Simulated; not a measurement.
A 15-atom cell of LaSc5O9 built on the B-type structure (relaxed group Cm), relaxed with r2SCAN. It is monoclinic, Cm (No. 8); conventional cell a = 13.734 Å, b = 3.265 Å, c = 8.156 Å, β = 98.1°, 12.07 Å³ an atom. Around Sc lie 7 O at 2.01–2.71 Å; around Sc lie 6 O at 2.06–2.24 Å; around Sc lie 6 O at 2.02–2.26 Å; around Sc lie 7 O at 2.08–2.66 Å; around Sc lie 6 O at 2.04–2.44 Å; around La lie 7 O at 2.32–2.59 Å; around O lie 4 Sc at 2.28–2.32 Å and 1 La at 2.45 Å; around O lie 3 Sc at 2.04–2.13 Å and 1 La at 2.36 Å (further sites aren't listed).

```yaml
crystal:
  lattice:
    - [6.86538, -1.63246, 0.14757]
    - [6.86538, 1.63246, 0.14757]
    - [-1.31687, 0.00000, 8.04921]
  atoms:
    - { symbol: Sc, position: [0.36563, 0.36563, 0.50702] }
    - { symbol: Sc, position: [0.64666, 0.64666, 0.49078] }
    - { symbol: Sc, position: [0.96994, 0.96994, 0.18126] }
    - { symbol: Sc, position: [0.31395, 0.31395, 0.86964] }
    - { symbol: Sc, position: [0.70756, 0.70756, 0.15298] }
    - { symbol: La, position: [0.04673, 0.04673, 0.80475] }
    - { symbol: O, position: [0.86967, 0.86967, 0.71059] }
    - { symbol: O, position: [0.19017, 0.19017, 0.00129] }
    - { symbol: O, position: [0.19855, 0.19855, 0.64937] }
    - { symbol: O, position: [0.52030, 0.52030, 0.60100] }
    - { symbol: O, position: [0.43279, 0.43279, 0.30366] }
    - { symbol: O, position: [0.50205, 0.50205, 0.00502] }
    - { symbol: O, position: [0.83282, 0.83282, 0.02928] }
    - { symbol: O, position: [0.78269, 0.78269, 0.39164] }
    - { symbol: O, position: [0.12048, 0.12048, 0.30174] }
```

3 runs of the program on this cell differ in the functional (and in the settings that go with it). Levels are in eV from each run's valence top; v1 is the last filled band, c1 the first empty one.

Run A, mean stress 0.0 GPa (compression positive):

| point | v5 | v3 | v1 | c1 | c2 | c3 |
| --- | --- | --- | --- | --- | --- | --- |
| Γ | -0.73 | -0.39 | -0.16 | 4.05 | 4.14 | 4.35 |
| C | -0.94 | -0.73 | -0.07 | 4.36 | 4.70 | 4.79 |
| Y₂ | -0.89 | -0.65 | -0.21 | 3.73 | 4.16 | 4.72 |
| M₂ | -0.83 | -0.57 | -0.18 | 4.04 | 4.13 | 4.40 |

Run B, mean stress -0.9 GPa (compression positive):

| point | v5 | v3 | v1 | c1 | c2 | c3 |
| --- | --- | --- | --- | --- | --- | --- |
| Γ | -0.78 | -0.42 | -0.15 | 5.85 | 6.12 | 6.36 |
| C | -1.00 | -0.80 | -0.07 | 6.30 | 6.76 | 6.81 |
| Y₂ | -0.94 | -0.67 | -0.22 | 5.55 | 6.13 | 6.73 |
| M₂ | -0.91 | -0.60 | -0.18 | 5.87 | 6.06 | 6.44 |

Run C, mean stress -0.9 GPa (compression positive):

| point | v5 | v3 | v1 | c1 | c2 | c3 |
| --- | --- | --- | --- | --- | --- | --- |
| Γ | -0.78 | -0.42 | -0.16 | 5.09 | 5.36 | 5.59 |
| C | -1.00 | -0.80 | -0.07 | 5.53 | 6.00 | 6.05 |
| Y₂ | -0.94 | -0.67 | -0.22 | 4.79 | 5.36 | 5.96 |
| M₂ | -0.90 | -0.60 | -0.18 | 5.11 | 5.30 | 5.67 |

Question: Match the runs to r2SCAN, HSE06, PBE0.

Answer: A is r2SCAN, B is PBE0, C is HSE06. In order of the gap: r2SCAN 3.73, HSE06 4.79, PBE0 5.55 eV. The stress vanishes for r2SCAN, which relaxed the cell.

Spin-unpolarised throughout. Whether this structure exists isn't addressed.

The runs are scalar-relativistic, without spin-orbit coupling.

The program warns that its thresholds are loose for a hybrid's stress.

The meshes of the hybrids are coarse, so their gaps aren't converged to the digits shown.

Wall-clock times with 15 atoms in the input: r2SCAN single point, 20 s; PBE band structure, 21 s; r2SCAN relaxation, 76 s; HSE06 single point, 1.8 min; PBE0 single point, 2.1 min; PBE relaxation, 2.3 min. They ran on one NVIDIA H100 GPU, with 2 threads of AMD EPYC 7R13 (Zen 3). Each time covers all that its run computed. The hosts were shared with other jobs. The program was a development build.
